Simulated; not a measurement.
Level of theory: DFT PBE, scalar-relativistic, plane waves, PAW. Settings: cutoff 420 eV, Γ-centred meshes spaced at most about 0.3 Å⁻¹, and about 0.25 Å⁻¹ or finer for metals (2π included), Gaussian smearing. No spin polarisation in the final relaxations.

These are static total energies at zero pressure.

Two relaxed structures of YTi2F:

1. Space group P-6m2 (No. 187), hexagonal, a = 3.147 Å, c = 9.330 Å. Y has 6 Y at 3.15 Å and 6 Ti at 3.25 Å; Ti is surrounded by 1 F at 1.97 Å, 6 Ti at 3.15 Å and 3 Y at 3.25 Å; F is surrounded by 2 Ti at 1.97 Å.

2. Space group P4/mmm (No. 123), tetragonal, a = 3.871 Å, c = 5.244 Å. Y is surrounded by 6 Ti at 2.62–2.74 Å, 8 F at 3.79 Å and 4 Y at 3.87 Å; Ti on its first site has 2 Y at 2.62 Å and 4 F at 2.74 Å; Ti on its second site is surrounded by 2 F at 2.62 Å and 4 Y at 2.74 Å; F is surrounded by 6 Ti at 2.62–2.74 Å.

Question: Which form is favoured at zero pressure, and by what margin per atom?

Answer: Cell 1 is lower, by 0.95 eV/atom. Cell 1 has space group P-6m2 (No. 187), 20.0 Å³/atom and no gap on its mesh; cell 2 has space group P4/mmm (No. 123), 19.6 Å³/atom and no gap. Counting Ti or Y atoms around F (for each partner element, those within 1.25 times its shortest distance or 1.15 times the sum of covalent radii, where it is the nearest in units of that sum or under 1.3; the shortest distance is added where it is long for a bond), cell 1 has F 2 and cell 2 has F 6 from 2.6 Å. Both come from invented guesses. A third cell relaxed alike, in Amm2, lies 42 meV/atom below the lower of the two.

Cells relaxed within their symmetry can be saddle points.

Run times: 3 of the runs behind this (PBE cell relaxation; inputs of 4 to 8 atoms) took 63 s to 13 min of wall time each, on one thread of Intel Xeon 6975P-C (Granite Rapids). Launch command: `dft run input.yaml --threads 1 --pin off --max-ram 2560MiB --backend cpu --events-out ev --progress --plain --runs-dir out`. The hosts were shared, and the program was a development build.
